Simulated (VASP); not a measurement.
The system is Ti2Sn.

```
Ti Sn
1.0
     4.88134    0.00000    0.00000
    -2.44067    4.22736    0.00000
     0.00000    0.00000    6.10018
Ti Sn
4 2
Cartesian
  0.0000 0.0000 0.0000
  0.0000 0.0000 3.0501
  0.0000 2.8182 4.5751
  2.4407 1.4091 1.5250
  0.0000 2.8182 1.5250
  2.4407 1.4091 4.5751
```

The cell was built by a generator and needn't be a form met in nature.

| Property | Result |
| --- | --- |
| Program | VASP 6.6.1 |
| Task | relaxation of cell and atoms |
| Functional | PBE |
| Potentials or basis | VASP PAW PBE potentials, release 64 (Ti_sv, Sn_d) |
| Cutoff | 520 eV |
| k mesh | 4 × 4 × 3 |
| Occupations | gaussian, width 0.15 eV |
| Spin | no spin polarisation |

At the start: pressure -10.3 GPa; volume 20.98 Å³/atom.

Problem. How do energy, volume and symmetry change on relaxing?

Solution. Over 7 steps the energy falls by 111.1 meV/atom and the volume is 18.51 Å³/atom (-11.8 %); space group P6_3/mmc (No. 194, to 0.05 Å).

Step by step:
| step | energy change (eV) | largest force (eV/Å) | pressure (GPa) | volume (Å³) |
| --- | --- | --- | --- | --- |
| 1 | 0.0000 | 0.0000 | -10.32 | 125.88 |
| 2 | -0.4417 | 0.0000 | 9.18 | 102.77 |
| 3 | -0.6396 | 0.0000 | 0.27 | 109.96 |
| 4 | -0.6396 | 0.0000 | 1.14 | 109.65 |
| 5 | -0.6653 | 0.0000 | 0.66 | 109.79 |
| 6 | -0.6665 | 0.0000 | 0.79 | 109.77 |
| 7 | -0.6669 | 0.0000 | -0.42 | 111.08 |

Final structure:
```yaml
crystal:
  lattice:
    - [4.75735, 0.00000, 0.00000]
    - [-2.37867, 4.11998, 0.00000]
    - [0.00000, 0.00000, 5.66711]
  atoms:
    - { symbol: Ti, position: [0.00000, 0.00000, 0.00000] }
    - { symbol: Ti, position: [0.00000, 0.00000, 0.50000] }
    - { symbol: Ti, position: [0.33333, 0.66667, 0.75000] }
    - { symbol: Ti, position: [0.66667, 0.33333, 0.25000] }
    - { symbol: Sn, position: [0.33333, 0.66667, 0.25000] }
    - { symbol: Sn, position: [0.66667, 0.33333, 0.75000] }
```

The PBE cell relaxation behind this (6 atoms in its input) needed 2.6 min on one MPI rank of Intel Xeon 6975P-C (Granite Rapids). Command: `mpirun -np 1 vasp_std > vasp.out`. The host was shared, so the time is rough.
